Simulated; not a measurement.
Level of theory: DFT PBE, scalar-relativistic, plane waves, PAW. All cells share a 420 eV cutoff and Γ-centred k meshes spaced about 0.3 Å⁻¹ or finer (0.25 for metals, 2π included). No spin polarisation.

These are static total energies at zero pressure.

Two relaxed structures of BaPt₄I:

A.

```
Ba Pt I
1.0
     5.02740    0.00000    0.00000
     0.00000    5.02740    0.00000
     0.00000    0.00000    6.28929
Ba Pt I
1 4 1
Direct
  0.00000 0.00000 0.64888
  0.50000 0.50000 0.33524
  0.50000 0.00000 0.23743
  0.00000 0.50000 0.23743
  0.00000 0.00000 0.15791
  0.50000 0.50000 0.79143
```

B.

```
Ba Pt I
1.0
     0.00000    3.98408    3.98408
     3.98408    0.00000    3.98408
     3.98408    3.98408    0.00000
Ba Pt I
1 4 1
Cartesian
  0.0000 0.0000 0.0000
  2.9863 2.9863 2.9863
  2.9863 4.9818 4.9818
  4.9818 4.9818 2.9863
  4.9818 2.9863 4.9818
  5.9761 5.9761 5.9761
```

Question: Which is lower in energy, and by how much?

Answer: A is lower, by 47 meV/atom. A has space group P4mm (No. 99), 26.5 Å³/atom and no gap on its mesh; B has space group F-43m (No. 216), 21.1 Å³/atom and no gap. Counting Ba or Pt atoms around I (for each partner element, those within 1.25 times its shortest distance or 1.15 times the sum of covalent radii, where it is the nearest in units of that sum or under 1.3; a plus sign parts groups by distance over the sum of covalent radii), A has I 5+1 and B has I 4+12. The lower one is the more open, so pressure narrows the difference. Both come from trial cells of a structure search, whose lowest cell (P-6m2, 22.1 Å³/atom) lies 83 meV/atom below the lower of the two.

Spin–orbit coupling, which can matter for I and Pt, is left out. A magnetic state wasn't ruled out in cells without spin, among them P4mm, F-43m. Cells relaxed within their symmetry can be saddle points. Some types were kept out of the candidates beforehand, so the set may lack a known form.

Time and hardware: 3 of the runs behind this (PBE cell relaxation; inputs of 6 atoms) took 93 s to 4 min of wall time each, on one thread of Arm Neoverse V2. Launch command: `dft run input.yaml --threads 1 --pin off --max-ram 2560MiB --backend cpu --events-out ev --progress --plain --runs-dir out`. The hosts were shared with other jobs. The program was a development build.
